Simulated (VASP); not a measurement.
# AlN (Fm-3m) in VASP: further runs, part 2 of 2

VASP 6.6.1. The steps go on from the part before.

### 4 Single point, PBE

This run uses another cell than the first one: it holds 4 atoms, not 2.

INCAR reads:

```
PREC = Accurate
ENCUT = 520
EDIFF = 1E-6
ISMEAR = 0
SIGMA = 0.1
LREAL = F
LASPH = T
NELM = 100
ALGO = Fast
ISIF = 2
LWAVE = F
LCHARG = T
GGA = PE
LELF = T
LVHAR = T
NBANDS = 16
```

KPOINTS reads:

```
Automatic mesh
0
Gamma
  8 8 4
```

POSCAR reads:

```
AlN
1.0
    2.0929757400     -1.5575352800      0.0000000000
    2.0929757400      1.5575352800      0.0000000000
   -1.5583982700      0.0000000000      4.4775902300
Al N
2 2
Direct
    0.4901093500      0.8223851100      0.6464666700
    0.8223851100      0.4901093500      0.1464666700
    0.1776148900      0.5098906500      0.8535333300
    0.5098906500      0.1776148900      0.3535333300
```

Potentials or basis: VASP PAW PBE potentials, release 64 (Al, N).

Launch:

```bash
cat potpaw_PBE.64/Al/POTCAR potpaw_PBE.64/N/POTCAR > POTCAR
mpirun -np 1 vasp_std > vasp.out
```

OUTCAR:

```text
PREC = Accurate
   ENCUT = 520
   EDIFF = 1E-6
   ISMEAR = 0
   LREAL = F
   LASPH = T
   NELM = 100
   ISIF = 2
   GGA = PE

 ion  position               nearest neighbor table
   1  0.490  0.822  0.646-   3 1.87   3 1.87   4 1.88   3 1.88   4 1.88   2 2.59   2 2.59   2 2.65
                             2 2.65   2 3.15   2 3.15
   2  0.822  0.490  0.146-   4 1.87   4 1.87   3 1.88   4 1.88   3 1.88   1 2.59   1 2.59   1 2.65
                             1 2.65   1 3.15   1 3.15
   3  0.178  0.510  0.854-   1 1.87   1 1.87   2 1.88   1 1.88   2 1.88
   4  0.510  0.178  0.354-   2 1.87   2 1.87   1 1.88   2 1.88   1 1.88

  LATTYP: Found a base centered monoclinic cell.
 ALAT       =     4.1859514800
 B/A-ratio  =     0.7441726391
 C/A-ratio  =     1.1326064611
 COS(beta)  =    -0.3287041843

  Lattice vectors:

 A1 = (   2.0929757400,  -1.5575352800,   0.0000000000)
 A2 = (   2.0929757400,   1.5575352800,   0.0000000000)
 A3 = (  -1.5583982700,   0.0000000000,   4.4775902300)

Analysis of symmetry for initial positions (statically):
=====================================================================
 Subroutine PRICEL returns:
 Original cell was already a primitive cell.

 Routine SETGRP: Setting up the symmetry group for a
 base centered monoclinic supercell.

 Subroutine GETGRP returns: Found  2 space group operations
 (whereof  1 operations were pure point group operations)
 out of a pool of  4 trial point group operations.

The static configuration has the point symmetry C_1 .
 The point group associated with its full space group is C_1h.

Analysis of symmetry for dynamics (positions and initial velocities):
=====================================================================
 Subroutine PRICEL returns:
 Original cell was already a primitive cell.

 Routine SETGRP: Setting up the symmetry group for a
 base centered monoclinic supercell.

 Subroutine GETGRP returns: Found  2 space group operations
 (whereof  1 operations were pure point group operations)
 out of a pool of  4 trial point group operations.

The dynamic configuration has the point symmetry C_1 .
 The point group associated with its full space group is C_1h.

 Subroutine INISYM returns: Found  2 space group operations
 (whereof  1 operations are pure point group operations),
 and found     1 'primitive' translations

----------------------------------------------------------------------------------------

                                     Primitive cell

  volume of cell :      29.1928

  direct lattice vectors                    reciprocal lattice vectors
     2.092975740 -1.557535280  0.000000000     0.238894312 -0.321020016  0.083145724
     2.092975740  1.557535280  0.000000000     0.238894312  0.321020016  0.083145724
    -1.558398270  0.000000000  4.477590230     0.000000000  0.000000000  0.223334416

  length of vectors
     2.608920006  2.608920006  4.741035692     0.408702281  0.408702281  0.223334416

  position of ions in fractional coordinates (direct lattice)
     0.490109350  0.822385110  0.646466670
     0.822385110  0.490109350  0.146466670
     0.177614890  0.509890650  0.853533330
     0.509890650  0.177614890  0.353533330

  ion indices of the primitive-cell ions
   primitive index   ion index
                 1           1
                 2           2
                 3           3
                 4           4
[... 24 lines left out ...]

 Found     78 irreducible k-points:

 Following reciprocal coordinates:
            Coordinates               Weight
  0.000000  0.000000  0.000000      1.000000
  0.125000  0.000000  0.000000      4.000000
  0.250000  0.000000  0.000000      4.000000
  0.375000  0.000000 -0.000000      4.000000
  0.500000  0.000000  0.000000      2.000000
  0.125000  0.125000 -0.000000      2.000000
[... 16 lines left out ...]
  0.125000  0.000000  0.250000      4.000000
  0.250000  0.000000  0.250000      4.000000
 [... further k-points ...]
   k-points           NKPTS =     78   k-points in BZ     NKDIM =     78   number of bands    NBANDS=     16
   number of dos      NEDOS =    301   number of ions     NIONS =      4
   total plane-waves  NPLWV =  14400
   dimension x,y,z NGX =    20 NGY =   20 NGZ =   36
   dimension x,y,z NGXF=    40 NGYF=   40 NGZF=   72
   ions per type =               2   2
   NGX,Y,Z   is equivalent  to a cutoff of  12.74, 12.74, 12.62 a.u.
   NGXF,Y,Z  is equivalent  to a cutoff of  25.49, 25.49, 25.25 a.u.
 SYSTEM =  unknown system
   PREC   = accura    normal or accurate (medium, high low for compatibility)
   ISTART =      0    job   : 0-new  1-cont  2-samecut
   ICHARG =      2    charge: 1-file 2-atom 10-const
   ISPIN  =      1    spin polarized calculation?
   LNONCOLLINEAR =      F non collinear calculations
   LSORBIT =      F    spin-orbit coupling
   LASPH  =      T    aspherical Exc in radial PAW
   ENCUT  =  520.0 eV  38.22 Ry    6.18 a.u.   4.85  4.85  8.82*2*pi/ulx,y,z
   NELM   =    100;   NELMIN=  2; NELMDL= -5     # of ELM steps
   EDIFF  = 0.1E-05   stopping-criterion for ELM
   LREAL  =      F    real-space projection
   EDIFFG = 0.1E-04   stopping-criterion for IOM
   NSW    =      0    number of steps for IOM
   IBRION =     -1    ionic relax: 0-MD 1-quasi-New 2-CG
   NFREE  =      0    steps in history (QN), initial steepest desc. (CG)
   ISIF   =      2    stress and relaxation
   ISYM   =      2    0-nonsym 1-usesym 2-fastsym
   POTIM  = 0.5000    time-step for ionic-motion
   TEBEG  =    0.0;   TEEND  =   0.0 temperature during run
   PSTRESS=    0.0 pullay stress
   NELECT =      16.0000    total number of electrons
   NUPDOWN=      -1.0000    fix difference up-down
   EMIN   =  10.00;   EMAX   =-10.00  energy-range for DOS
   EFERMI =   0.00;   METHOD = LEGACY
   ISMEAR =     0;   SIGMA  =   0.10  broadening in eV -4-tet -1-fermi 0-gaus
   EFERMI_NEDOS =   21; number of points for ismear=-14 and -15
   IALGO  =     68    algorithm
   IMIX   =      4    mixing-type and parameters
     AMIX     =   0.40;   BMIX     =  1.00
     AMIX_MAG =   1.60;   BMIX_MAG =  1.00
  volume/ion in A,a.u.               =       7.30        49.25
  Fermi-wavevector in a.u.,A,eV,Ry     =   1.339747  2.531754 24.421384  1.794921
  Thomas-Fermi vector in A             =   2.468114
   LORBIT       =      0    0 simple, 1 ext, 2 COOP (PROOUT), +10 PAW based schemes
   GGA     = PE    functional components
   LHFCALC =     F    Hartree Fock is set to
   AEXX    =    0.0000 exact exchange contribution
   IVDW    =     0    specifies the selected vdW correction
   LEPSILON=     F    determine dielectric tensor
   LRPA    =     F    only Hartree local field effects (RPA)
 non-spin polarized calculation
 RMM-DIIS sequential band-by-band and
 Gauss-broadening in eV      SIGMA  =   0.10
  energy-cutoff  :      520.00
  volume of cell :       29.19
 maximum number of plane-waves:       801
   NGX =  9   NGY =  9   NGZ = 17

 number of electron      15.9999999 magnetization

 Free energy of the ion-electron system (eV)
  ---------------------------------------------------
  ext. energy  EPLUGINS =         0.00000000
  ---------------------------------------------------
  free energy    TOTEN  =       -26.27920315 eV

  energy without entropy =      -26.27920315  energy(sigma->0) =      -26.27920315

 E-fermi :  12.7664     XC(G=0): -12.8401

 val. band max:       12.3163444905   @ k =   0.0000   0.0000   0.0000
 cond. band min:      14.5631069343   @ k =   0.5000   0.5000   0.2500
 fundamental gap:      2.2467624438
 Fermi energy:        12.7663905038

 k-point     1 :       0.0000    0.0000    0.0000
  band No.  band energies     occupation
      1      -7.0840      2.00000
      2      -3.3254      2.00000
      3       2.5435      2.00000
      4       9.7422      2.00000
      5      10.3061      2.00000
      6      11.2335      2.00000
[... 433 lines left out ...]
      3       4.9013      2.00000
      4       6.4660      2.00000
      5       7.8494      2.00000
      6       9.3283      2.00000
[... 8 lines left out ...]
     15      27.6431      0.00000
     16      28.4515      0.00000

 [... further k-points ...]
[... 5 lines left out ...]
  --------------------------------------------------------------------------------------
  -------------------------------------------------------------------------------------
  Total       18.9811858      6.4065723     14.5523639      0.0000000      0.0000000      3.1113641
  in kB     1041.7355681    351.6089199    798.6706034      0.0000000      0.0000000    170.7595429
  external PRESSURE =     730.6716971 kB  Pullay stress =       0.0000000 kB

 VOLUME and BASIS-vectors are now :
 -----------------------------------------------------------------------------
  energy-cutoff  :      520.00
  volume of cell :       29.19
      direct lattice vectors                 reciprocal lattice vectors
     2.092975740 -1.557535280  0.000000000     0.238894312 -0.321020016  0.083145724
     2.092975740  1.557535280  0.000000000     0.238894312  0.321020016  0.083145724
    -1.558398270  0.000000000  4.477590230     0.000000000  0.000000000  0.223334416

 POSITION                                       TOTAL-FORCE (eV/Angst)
 -----------------------------------------------------------------------------------
      1.73957      0.51753      2.89461        -0.316038      0.351861     -0.205022
      2.51877     -0.51753      0.65582        -0.316038     -0.351861     -0.205022
      0.10879      0.51753      3.82177         0.316038      0.895045      0.205022
      0.88799     -0.51753      1.58298         0.316038     -0.895045      0.205022
 -----------------------------------------------------------------------------------
    total drift:                                0.000027      0.000000      0.000138

  FREE ENERGIE OF THE ION-ELECTRON SYSTEM (eV)
  ---------------------------------------------------
  free  energy   TOTEN  =       -26.2792031466 eV

  energy  without entropy=      -26.2792031466  energy(sigma->0) =      -26.27920315
```

stdout:

```text
POSCAR found type information on POSCAR AlN
 POSCAR found :  2 types and       4 ions
 scaLAPACK will be used
 LDA part: xc-table for (Slater+PW92), standard interpolation
 POSCAR, INCAR and KPOINTS ok, starting setup
 FFT: planning ... GRIDC
 FFT: planning ... GRID_SOFT
 FFT: planning ... GRID
 WAVECAR not read
 entering main loop
```

Wall time 25 s (1 thread of AMD EPYC 7R13 (Zen 3), shared host); peak memory 0.12 GiB.

Results:

```
Free energy            : -26.2792 eV
Pressure               : 73.1 GPa
Largest force          : 0.971 eV/Å
Band gap on the k mesh : 2.25 eV, indirect (least direct gap 4.63 eV)
```

Forces on the atoms (eV/Å):
```
Al  -0.316  0.352 -0.205
Al  -0.316 -0.352 -0.205
N    0.316  0.895  0.205
N    0.316 -0.895  0.205
```

Caveat: the pressure on the cell as given is tens of GPa.

### 5 The runs side by side

| task | cell | k mesh | cutoff (eV) | smearing | gap on the mesh (eV) | pressure (GPa) |
| --- | --- | --- | --- | --- | --- | --- |
| single point | Fm-3m, 8.43 Å³/atom | 10 × 10 × 10 | 520 | gaussian 0.02 eV | 4.41 | -0.3 |
| relaxation of cell and atoms | relaxed | 10 × 10 × 10 | 600 | gaussian 0.02 eV | 4.43 | 0.0 |
| single point | Cc, 7.3 Å³/atom | 8 × 8 × 4 | 520 | gaussian 0.1 eV | 2.25 | 73.1 |

Alike in all rows: level PBE; potentials or basis VASP PAW PBE potentials, release 64 (Al, N); no spin polarisation.

Caveats: the pressure on the cell as given is tens of GPa (some runs).

Total energies depend on the potentials used, so only differences within one code and one set of settings carry meaning.
